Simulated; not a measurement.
The calculation used DFT PBE, scalar-relativistic, plane waves, PAW. Each cell gets a short relaxation within its symmetry: 420 eV, a coarse mesh through Γ, smearing of 0.2 eV, at most 16 steps to 0.08 eV/Å and 0.8 GPa. No spin polarisation. Energies are free energies per atom, good to about 0.1 eV/atom between metallic cells, end volumes are rough, and groups of ends are read at 0.1 Å.

Two unrelaxed guesses for LuAg3Te3:

A.

```cif
data_structure
_symmetry_space_group_name_H-M 'P4/mmm'
_symmetry_Int_Tables_number 123
_cell_length_a 4.5758
_cell_length_b 4.5758
_cell_length_c 10.3952
_cell_angle_alpha 90.000
_cell_angle_beta 90.000
_cell_angle_gamma 90.000
_cell_volume 217.65
loop_
_atom_site_label
_atom_site_type_symbol
_atom_site_symmetry_multiplicity
_atom_site_Wyckoff_symbol
_atom_site_fract_x
_atom_site_fract_y
_atom_site_fract_z
_atom_site_occupancy
Lu1 Lu 1 d 0.50000 0.50000 0.50000 1
Ag1 Ag 2 h 0.50000 0.50000 0.71676 1
Ag2 Ag 1 c 0.50000 0.50000 0.00000 1
Te1 Te 2 f 0.50000 0.00000 0.00000 1
Te2 Te 1 b 0.00000 0.00000 0.50000 1
```

B.

```cif
data_structure
_symmetry_space_group_name_H-M 'P3m1'
_symmetry_Int_Tables_number 156
_cell_length_a 6.1238
_cell_length_b 6.1238
_cell_length_c 6.3542
_cell_angle_alpha 90.000
_cell_angle_beta 90.000
_cell_angle_gamma 120.000
_cell_volume 206.37
loop_
_atom_site_label
_atom_site_type_symbol
_atom_site_symmetry_multiplicity
_atom_site_Wyckoff_symbol
_atom_site_fract_x
_atom_site_fract_y
_atom_site_fract_z
_atom_site_occupancy
Lu1 Lu 1 a 0.00000 0.00000 0.50062 1
Ag1 Ag 3 d 0.54313 0.45687 0.60783 1
Te1 Te 3 d 0.17287 0.82713 0.72152 1
```

Task: Compare their energies before and after the relaxation.

Result: As given, A is lower by 2.26 eV/atom. Relaxed, B is lower by 0.74 eV/atom, so the order turns round. A goes from P4/mmm at 31.1 Å³/atom to P4/mmm at 41.3 Å³/atom and gains 0.75 eV/atom. B goes from P3m1 at 29.5 Å³/atom to P3m1 at 26.4 Å³/atom and gains 3.75 eV/atom. The closest pair in A goes from Lu–Ag at 2.25 Å to Ag–Te at 2.55 Å. The closest pair in B goes from Ag–Te at 2.14 Å to Ag–Ag at 2.78 Å. At the end: counting Te atoms around Ag and Lu (those within 1.25 times the shortest such distance or 1.15 times the sum of covalent radii; a plus sign parts nearer from farther groups; the shortest distance is added where it is long for a bond; a slash parts the counts of unlike sites), A has Lu 4, Ag 4/4+4 from 3.7 Å and B has Lu 6, Ag 4.

Spin–orbit coupling, which can matter for Te, is left out.

Run times: of two of the runs behind this (PBE cell relaxation; inputs of 7 atoms), the shorter took 1.8 min of wall time and the longer 4.5 min, on one thread of Arm Neoverse V1. Launch command: `dft run input.yaml --threads 1 --pin off --max-ram 2560MiB --backend cpu --events-out ev --progress --plain --runs-dir out`. The hosts were shared, so the times are rough. The program was a development build.
